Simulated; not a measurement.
Below is a relaxed structure of Sn₃PbS₄. The cell was found from a structure generator's guess, not taken from experiment.

Theory: DFT PBE, scalar-relativistic, plane waves, PAW. Cutoff 420 eV, Γ-centred mesh, Gaussian smearing, no spin polarisation.

```xyz
8
Lattice="6.2253 -4.1416 0.0000 6.2253 4.1416 0.0000 -1.2321 0.0000 4.0163" Properties=species:S:1:pos:R:3 pbc="T T T"
Sn    9.1793   -2.0411    0.2446
Sn   -0.4305    0.0000    1.5698
Sn    9.1793    2.0411    0.2446
Pb    5.6840    0.0000    1.5793
S     5.4093    2.1121    3.7407
S     2.0341    0.0000    2.4665
S     8.2739    0.0000    2.4693
S     5.4093   -2.1121    3.7407
```

Energies over the elements count from the elements' standard structures at the same level, with no fitted energy shifts. The references include grey tin.

Task: Find its symmetry and describe it.

Result: Cm (No. 8). Conventional cell: a = 12.451 Å, b = 8.283 Å, c = 4.201 Å, β = 107.1°. Sn on a site of symmetry 1 is surrounded by 3 S at 2.59–2.78 Å and 2 S at 3.15–3.19 Å; Sn on a site of symmetry m has 1 S at 2.62 Å and 4 S at 2.87–3.00 Å; Pb has 1 S at 2.74 Å and 4 S at 2.97–3.03 Å; S on a site of symmetry 1 is surrounded by 1 Sn at 2.59 Å, 2 Sn at 2.87–3.00 Å and 2 Pb at 2.97–3.03 Å; 2 more sites not described.

Task: What is its formation energy per atom?

Result: −0.461 eV/atom. Whether it is stable depends on the other phases of the system, which aren't compared here.

Task: Is it a metal?

Result: No, the gap on the 4×4×8 mesh is 0.65 eV.

The last run used a 4×4×8 mesh (in the run's order of axes) for its 8-atom cell and Gaussian smearing of 0.02 eV. Weakly bound directions are ill-defined at this level, which has no dispersion term. Spin–orbit coupling, which can matter for Pb, is left out. Kohn–Sham gaps at this level usually fall short of measured ones. The missing spin–orbit coupling can work the other way here. The reference form of S is held partly by dispersion forces, which this level lacks. This cell was reached by moving the atoms of another relaxed cell at random and relaxing again, last within the group found; it had no such test of its own.

Wall times with 8 atoms in the input, where recorded: PBE single point, 19 s; PBE cell relaxation (2 runs), 3 to 3.3 min each. They ran on one thread of Intel Xeon Platinum 8259CL (Skylake/Cascade Lake). Launch command: `dft run input.yaml --threads 1 --pin off --max-ram 2560MiB --backend cpu --events-out ev --progress --plain --runs-dir out`. The times give a sense of scale, and aren't a controlled comparison. The hosts were shared with other jobs. The program was a development build.
